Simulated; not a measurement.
# YAs (rocksalt): from the first guess to the electronic structure

Aim: bring YAs (rocksalt) to zero pressure, then compute its bands, density of states and charges.

Computed with an electronic-structure code (DFT PBEsol, scalar-relativistic, plane waves, PAW, unless a step's input says otherwise).

**The experiment to reproduce.**

A printed reference work (textbook) reports, for a bulk crystal of YAs: lattice constant a 5.786 Å.

How close the calculation comes is told at the end.

### 1 Starting point

It takes space group Fm-3m (No. 225, cubic). Conventional cell: a = 5.805 Å, b = 5.805 Å, c = 5.805 Å, α = 90.00°, β = 90.00°, γ = 90.00°. Around Y (site symmetry m-3m) lie 6 As at 2.90 Å. As (site symmetry m-3m) has 6 Y at 2.90 Å as nearest neighbours.

Structure file:

```cif
data_structure
_symmetry_space_group_name_H-M 'Fm-3m'
_symmetry_Int_Tables_number 225
_cell_length_a 5.8052
_cell_length_b 5.8052
_cell_length_c 5.8052
_cell_angle_alpha 90.000
_cell_angle_beta 90.000
_cell_angle_gamma 90.000
_cell_volume 195.64
loop_
_atom_site_label
_atom_site_type_symbol
_atom_site_symmetry_multiplicity
_atom_site_Wyckoff_symbol
_atom_site_fract_x
_atom_site_fract_y
_atom_site_fract_z
_atom_site_occupancy
Y1 Y 4 b 0.50000 0.00000 0.00000 1
As1 As 4 a 0.00000 0.00000 0.00000 1
```

### 2 The first run

input.yaml reads:

```yaml
crystal:
  lattice:
    - [0.0, 2.9026109979, 2.9026109979]
    - [2.9026109979, 0.0, 2.9026109979]
    - [2.9026109979, 2.9026109979, 0.0]
  atoms:
    - { symbol: "Y", position: [0.5, 0.5, 0.5] }
    - { symbol: As, position: [0.0, 0.0, 0.0] }
basis:
  ecutwfc: 420
  ecutrho_ratio: 4
kpoints:
  mp_grid: { grid: [10, 10, 10] }
hamiltonian:
  xc: pbesol
scf:
  occupations: { method: gaussian, width: 0.05 }
output:
  forces: true
  stress: true
  eigenvalues: true
```

The log of the run, cut to the lines that bear on the results:

```text
Warning: RAYON_NUM_THREADS=4 ignored (pool sized by the plan → 4); use --threads N
[...]
Pseudopotentials: kind: paw
Pseudopotential: Y, paw, valence charge 11, recommended cutoff 420 eV (normal), Y.paw
Pseudopotential: As, paw, valence charge 15, recommended cutoff 420 eV (normal), As.paw
Functional definition: PBEsol
[...]
Crystal: 2 atoms, lattice volume = 48.910 Å³
Basis set: ecut = 420 eV, 941 PW (Γ), exchange–correlation on 60×60×60 points (8 copies of the dense FFT grid, shifted against one another)
Bands: 17, of which v1, the nominal top of the filled ones, is band 13 counted from 1 (12 counted from 0)
Symmetry: 48 space group operations
Space group: Fm-3m (ITA 225), of the structure as read, at distance tolerance 3.7e-5 Å
k-points: 47 of 1000
[...]
SCF iter   1: F=—  HF=-8611.271785 eV  |F-HF|=—  |Δ(HF+E_count)|=         —  Δρ=1.99e-3  dr2=1.81e-3  ethr=1.77e-3  ⟨swp⟩=5.9  Hψ=3734  notcnv=0
[...]
SCF iter   6: F=-8611.270678 eV  HF=-8611.270678 eV  |F-HF|=1.71e-10  |Δ(HF+E_count)|=   1.62e-8  Δρ=2.85e-6  dr2=1.11e-9  ethr=1.23e-10  ⟨swp⟩=1.9  Hψ=2469  notcnv=0
[...]
SCF converged after 6 iterations
Free energy (F): -8611.270678 eV
[...]
E sigma→0 (E₀):  -8611.270431 eV
Entropy (-TS):   -0.000496 eV (-0.248 meV/atom)
Fermi energy:    10.464797 eV
[...]
--- Forces (eV/Å), atoms counted from 1 ---
  atom   1  Y      0.00000000    -0.00000000    -0.00000000
  atom   2  As    -0.00000000     0.00000000    -0.00000000
[...]
--- Stress (GPa, compression-positive) ---
       -2.273136       0.000000       0.000000
       -0.000000      -2.273136      -0.000000
        0.000000       0.000000      -2.273136
  P = ⅓ Tr σ = -2.2731 GPa (-22.731 kbar)
--- Band table (eV; the first three rows and the last of 47) ---
  k-point 0: bands = ["-31.8251", "-23.9681", "-23.9681", "-23.9534", "-23.9534", "-23.9534", "-11.7941", "-11.7941", "-11.7941", "-0.5008", "10.9631", "10.9631", "10.9631", "11.8319", "11.8319", "11.8319", "12.6140"]
[...]
```

Wall time 1.5 s (4 threads of an Arm CPU, shared host); peak memory 0.36 GiB.

Result: volume 24.455 Å³/atom, pressure -2.27 GPa, no gap.

### 3 Stepping to 24.084 Å³/atom

Changes to input.yaml since step 2:

```diff
@@ -2,5 +2,5 @@
   lattice:
-    - [0.0, 2.9026109979, 2.9026109979]
-    - [2.9026109979, 0.0, 2.9026109979]
-    - [2.9026109979, 2.9026109979, 0.0]
+    - [0.0, 2.8878740177, 2.8878740177]
+    - [2.8878740177, 0.0, 2.8878740177]
+    - [2.8878740177, 2.8878740177, 0.0]
   atoms:
```

The log of the run, cut to the lines that bear on the results:

```text
Warning: RAYON_NUM_THREADS=4 ignored (pool sized by the plan → 4); use --threads N
[...]
Pseudopotentials: kind: paw
Pseudopotential: Y, paw, valence charge 11, recommended cutoff 420 eV (normal), Y.paw
Pseudopotential: As, paw, valence charge 15, recommended cutoff 420 eV (normal), As.paw
Functional definition: PBEsol
[...]
Crystal: 2 atoms, lattice volume = 48.169 Å³
Basis set: ecut = 420 eV, 941 PW (Γ), exchange–correlation on 60×60×60 points (8 copies of the dense FFT grid, shifted against one another)
Bands: 17, of which v1, the nominal top of the filled ones, is band 13 counted from 1 (12 counted from 0)
Symmetry: 48 space group operations
Space group: Fm-3m (ITA 225), of the structure as read, at distance tolerance 3.6e-5 Å
k-points: 47 of 1000
[...]
SCF iter   1: F=—  HF=-8611.279910 eV  |F-HF|=—  |Δ(HF+E_count)|=         —  Δρ=2.03e-3  dr2=1.92e-3  ethr=1.77e-3  ⟨swp⟩=5.9  Hψ=3746  notcnv=0
[...]
SCF iter   6: F=-8611.278592 eV  HF=-8611.278592 eV  |F-HF|=3.97e-9  |Δ(HF+E_count)|=   2.52e-9  Δρ=5.64e-6  dr2=1.65e-8  ethr=3.85e-10  ⟨swp⟩=4.1  Hψ=2504  notcnv=0
[...]
SCF converged after 6 iterations
Free energy (F): -8611.278592 eV
[...]
E sigma→0 (E₀):  -8611.278353 eV
Entropy (-TS):   -0.000478 eV (-0.239 meV/atom)
Fermi energy:    10.659599 eV
[...]
--- Forces (eV/Å), atoms counted from 1 ---
  atom   1  Y      0.00000000     0.00000000     0.00000000
  atom   2  As    -0.00000000     0.00000000    -0.00000000
[...]
--- Stress (GPa, compression-positive) ---
       -1.132050      -0.000000       0.000000
       -0.000000      -1.132050      -0.000000
       -0.000000       0.000000      -1.132050
  P = ⅓ Tr σ = -1.1321 GPa (-11.321 kbar)
--- Band table (eV; the first three rows and the last of 47) ---
  k-point 0: bands = ["-31.5603", "-23.7743", "-23.7743", "-23.7590", "-23.7590", "-23.7590", "-11.5339", "-11.5339", "-11.5339", "-0.3558", "11.1818", "11.1818", "11.1818", "12.0326", "12.0326", "12.0326", "12.8364"]
[...]
```

It took 1.1 s on 4 threads of an Arm CPU, shared host; peak memory 0.36 GiB.

Result: volume 24.084 Å³/atom, pressure -1.13 GPa, no gap.

### 4 Next volume: 23.745 Å³/atom

Changes to input.yaml since step 3:

```diff
@@ -2,5 +2,5 @@
   lattice:
-    - [0.0, 2.8878740177, 2.8878740177]
-    - [2.8878740177, 0.0, 2.8878740177]
-    - [2.8878740177, 2.8878740177, 0.0]
+    - [0.0, 2.8742576918, 2.8742576918]
+    - [2.8742576918, 0.0, 2.8742576918]
+    - [2.8742576918, 2.8742576918, 0.0]
   atoms:
```

The log of the run, cut to the lines that bear on the results:

```text
Warning: RAYON_NUM_THREADS=4 ignored (pool sized by the plan → 4); use --threads N
[...]
Pseudopotentials: kind: paw
Pseudopotential: Y, paw, valence charge 11, recommended cutoff 420 eV (normal), Y.paw
Pseudopotential: As, paw, valence charge 15, recommended cutoff 420 eV (normal), As.paw
Functional definition: PBEsol
[...]
Crystal: 2 atoms, lattice volume = 47.491 Å³
Basis set: ecut = 420 eV, 941 PW (Γ), exchange–correlation on 60×60×60 points (8 copies of the dense FFT grid, shifted against one another)
Bands: 17, of which v1, the nominal top of the filled ones, is band 13 counted from 1 (12 counted from 0)
Symmetry: 48 space group operations
Space group: Fm-3m (ITA 225), of the structure as read, at distance tolerance 3.6e-5 Å
k-points: 47 of 1000
[...]
SCF iter   1: F=—  HF=-8611.282299 eV  |F-HF|=—  |Δ(HF+E_count)|=         —  Δρ=2.07e-3  dr2=1.99e-3  ethr=1.77e-3  ⟨swp⟩=5.9  Hψ=3755  notcnv=0
[...]
SCF iter   6: F=-8611.281031 eV  HF=-8611.281031 eV  |F-HF|=1.93e-10  |Δ(HF+E_count)|=   1.46e-8  Δρ=2.80e-6  dr2=1.02e-9  ethr=1.18e-10  ⟨swp⟩=1.9  Hψ=2493  notcnv=0
[...]
SCF converged after 6 iterations
Free energy (F): -8611.281031 eV
[...]
E sigma→0 (E₀):  -8611.280827 eV
Entropy (-TS):   -0.000409 eV (-0.204 meV/atom)
Fermi energy:    10.842649 eV
[...]
--- Forces (eV/Å), atoms counted from 1 ---
  atom   1  Y      0.00000000    -0.00000000    -0.00000000
  atom   2  As    -0.00000000     0.00000000     0.00000000
[...]
--- Stress (GPa, compression-positive) ---
       -0.006608      -0.000000       0.000000
       -0.000000      -0.006608       0.000000
        0.000000      -0.000000      -0.006608
  P = ⅓ Tr σ = -0.0066 GPa (-0.066 kbar)
--- Band table (eV; the first three rows and the last of 47) ---
  k-point 0: bands = ["-31.3125", "-23.5916", "-23.5916", "-23.5758", "-23.5758", "-23.5758", "-11.2905", "-11.2905", "-11.2905", "-0.2189", "11.3879", "11.3879", "11.3879", "12.2207", "12.2207", "12.2207", "13.0449"]
[...]
```

Wall time 1.1 s (4 threads of an Arm CPU, shared host); peak memory 0.36 GiB.

Result: volume 23.745 Å³/atom, pressure -0.01 GPa, a metal on this mesh.

### 5 The volume search in one table

| step | level | mesh | relaxed | volume (Å³/atom) | pressure (GPa) |
| --- | --- | --- | --- | --- | --- |
| 2 | PBEsol | 10×10×10 | nothing | 24.455 | -2.27 |
| 3 | PBEsol | 10×10×10 | nothing | 24.084 | -1.13 |
| 4 | PBEsol | 10×10×10 | nothing | 23.745 | -0.01 |

The cell before and after:

| cell as typed | before | after | change |
| --- | --- | --- | --- |
| a (Å) | 4.105 | 4.065 | -1.0 % |
| b (Å) | 4.105 | 4.065 | -1.0 % |
| c (Å) | 4.105 | 4.065 | -1.0 % |
| volume (Å³/atom) | 24.455 | 23.745 | -2.9 % |
| shortest distance (Å) | 2.903 | 2.874 | -1.0 % |
| space group | Fm-3m | Fm-3m | same |

### 6 Bands and density of states at the final cell

Changes to input.yaml since step 4:

```diff
@@ -13,2 +13,7 @@
   mp_grid: { grid: [10, 10, 10] }
+  band_path:
+    path:
+      - [[0.0, 0.0, 0.0], [0.5, 0.0, 0.5], [0.625, 0.25, 0.625]]
+      - [[0.375, 0.375, 0.75], [0.0, 0.0, 0.0], [0.5, 0.5, 0.5], [0.5, 0.25, 0.75], [0.5, 0.0, 0.5]]
+    npoints: 14
 hamiltonian:
@@ -21 +26,4 @@
   eigenvalues: true
+  populations: true
+  dos: { projected: true, de: 0.02, nscf_kmesh: { grid: [15, 15, 15] } }
+  bader: false
```

The log of the run, cut to the lines that bear on the results:

```text
Warning: RAYON_NUM_THREADS=4 ignored (pool sized by the plan → 4); use --threads N
[...]
Pseudopotentials: kind: paw
Pseudopotential: Y, paw, valence charge 11, recommended cutoff 420 eV (normal), Y.paw
Pseudopotential: As, paw, valence charge 15, recommended cutoff 420 eV (normal), As.paw
Functional definition: PBEsol
[...]
Crystal: 2 atoms, lattice volume = 47.491 Å³
Basis set: ecut = 420 eV, 941 PW (Γ), exchange–correlation on 60×60×60 points (8 copies of the dense FFT grid, shifted against one another)
Bands: 17, of which v1, the nominal top of the filled ones, is band 13 counted from 1 (12 counted from 0)
Symmetry: 48 space group operations
Space group: Fm-3m (ITA 225), of the structure as read, at distance tolerance 3.6e-5 Å
k-points: 47 of 1000
[...]
SCF iter   1: F=—  HF=-8611.282299 eV  |F-HF|=—  |Δ(HF+E_count)|=         —  Δρ=2.07e-3  dr2=1.99e-3  ethr=1.77e-3  ⟨swp⟩=5.9  Hψ=3755  notcnv=0
[...]
NSCF: frozen V_eff on 86 k-points
NSCF: frozen V_eff on 120 k-points
SCF converged after 6 iterations
Free energy (F): -8611.281031 eV
[...]
E sigma→0 (E₀):  -8611.280827 eV
Entropy (-TS):   -0.000409 eV (-0.204 meV/atom)
Fermi energy:    10.842649 eV
[...]
--- Forces (eV/Å), atoms counted from 1 ---
  atom   1  Y      0.00000000     0.00000000    -0.00000000
  atom   2  As    -0.00000000     0.00000000    -0.00000000
[...]
--- Stress (GPa, compression-positive) ---
       -0.006608      -0.000000      -0.000000
        0.000000      -0.006608      -0.000000
       -0.000000      -0.000000      -0.006608
  P = ⅓ Tr σ = -0.0066 GPa (-0.066 kbar)
--- Band table (eV; the first three rows and the last of 47) ---
  k-point 0: bands = ["-31.3125", "-23.5916", "-23.5916", "-23.5758", "-23.5758", "-23.5758", "-11.2905", "-11.2905", "-11.2905", "-0.2189", "11.3879", "11.3879", "11.3879", "12.2207", "12.2207", "12.2207", "13.0449"]
[...]
--- Löwdin populations: 2 sites ---
  site symbol       q [e]
     0      Y     10.4828
     1     As     15.4762
  spilling = 0.001577 (of n_electrons = 26.000000)
```

It took 2.8 s on 4 threads of an Arm CPU, shared host; peak memory 0.36 GiB.

Read off: volume 23.745 Å³/atom, pressure -0.01 GPa, no gap.

Band energies at the corners of the path (eV from the Fermi level), the three nearest on each side:

| point | filled | empty |
| --- | --- | --- |
| Γ |  | 0.55 0.55 0.55 |
| X | -0.70 -0.70 -0.54 |  |
| U | -2.75 -2.64 -1.45 | 1.33 |
| K | -2.75 -2.64 -1.45 | 1.33 |
| L | -4.43 -2.05 -2.05 |  |
| W | -2.42 -2.42 -2.35 |  |

Empty levels over 2.2 eV are left out.

Where fewer filled levels are listed, the next ones belong to bands that lie wholly more than 9 eV under the Fermi level.

Bands that cross the Fermi level on the path (counted from 0), with the number of crossings: 10: 3, 11: 3, 12: 3, 13: 3.

States per cell in windows of 1 eV (zero at the Fermi level), total and by projection:

| from | to | total | As 4p | Y 4d |
| --- | --- | --- | --- | --- |
| -7 | -6 | 0.00 | 0.00 | 0.00 |
| -6 | -5 | 0.00 | 0.00 | 0.00 |
| -5 | -4 | 0.07 | 0.04 | 0.02 |
| -4 | -3 | 1.16 | 0.69 | 0.27 |
| -3 | -2 | 1.41 | 0.95 | 0.34 |
| -2 | -1 | 2.73 | 1.69 | 0.96 |
| -1 | 0 | 0.61 | 0.42 | 0.18 |
| 0 | 1 | 0.29 | 0.08 | 0.19 |
| 1 | 2 | 0.75 | 0.11 | 0.58 |

The projection uses the shells of the potentials' files: it has no valence p orbitals on Y, so such weight is missing from the shares.

### 7 Summary of results

| quantity | value |
| --- | --- |
| space group | Fm-3m (No. 225) |
| conventional cell | a = 5.749 Å, b = 5.749 Å, c = 5.749 Å, α = 90.00°, β = 90.00°, γ = 90.00° |
| volume | 23.745 Å³/atom |
| pressure | -0.01 GPa |
| gap | none (metal) |
| states at the Fermi level | 0.20 per eV per cell |

Over the 3 runs shown the cell moved from 24.45 to 23.75 Å³/atom, a change of -2.9 %, where the pressure is zero within 0.01 GPa. There is no gap at this level of theory, though with only 0.2 states per eV per cell at the Fermi level; the largest share of the states at the Fermi level is As 4p (51 % of the projected weight, then Y 4d with 48 %). Against the measured lattice constant a of YAs, 5.786 Å (a printed reference work (textbook)), the calculated 5.749 Å is off by -0.6 %. The calculation is for 0 K without zero-point motion.
